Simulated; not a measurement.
The calculation used DFT PBE, scalar-relativistic, plane waves, PAW. Settings: cutoff 420 eV, Γ-centred meshes spaced at most about 0.3 Å⁻¹, and about 0.25 Å⁻¹ or finer for metals (2π included), Gaussian smearing. No spin polarisation.

All energies are static (0 K, no zero-point motion).

Compare these two cells of ScSn3Se, each relaxed at this level.

A.

```yaml
crystal:
  lattice:
    - [4.39876, 0.00000, 0.00000]
    - [0.00000, 4.39876, 0.00000]
    - [0.00000, 0.00000, 7.59699]
  atoms:
    - { symbol: Sc, position: [0.00000, 0.00000, 0.14430] }
    - { symbol: Sn, position: [0.00000, 0.50000, 0.42663] }
    - { symbol: Sn, position: [0.50000, 0.50000, 0.07145] }
    - { symbol: Sn, position: [0.50000, 0.00000, 0.42663] }
    - { symbol: Se, position: [0.50000, 0.50000, 0.69888] }
```

B.

```yaml
crystal:
  lattice:
    - [6.12682, 0.00000, 0.00000]
    - [-3.06341, 5.30598, 0.00000]
    - [0.00000, 0.00000, 5.13562]
  atoms:
    - { symbol: Sc, position: [0.00000, 0.00000, 0.50000] }
    - { symbol: Sn, position: [0.50000, 0.00000, 0.50000] }
    - { symbol: Sn, position: [0.00000, 0.50000, 0.50000] }
    - { symbol: Sn, position: [0.50000, 0.50000, 0.50000] }
    - { symbol: Se, position: [0.00000, 0.00000, 0.00000] }
```

Question: Which is lower in energy, and by how much?

Answer: B is lower, by 60 meV/atom. A has space group P4mm (No. 99), 29.4 Å³/atom and no gap on its mesh; B has space group P6/mmm (No. 191), 33.4 Å³/atom and no gap. Counting Sc or Sn atoms around Se (for each partner element, those within 1.25 times its shortest distance or 1.15 times the sum of covalent radii, where it is the nearest in units of that sum or under 1.3), A has Se 5 and B has Se 2. The lower one is the more open, so pressure narrows the difference. Both come from invented guesses. The lowest form computed isn't among them: it has space group P-6m2 (No. 187), 26.6 Å³/atom and lies 196 meV/atom below the best shown.

A magnetic state wasn't ruled out in cells without spin, among them P4mm, P6/mmm. Cells relaxed within their symmetry can be saddle points. Some structure types and database cells were kept out of the candidates from the start, so a known form may be missing.
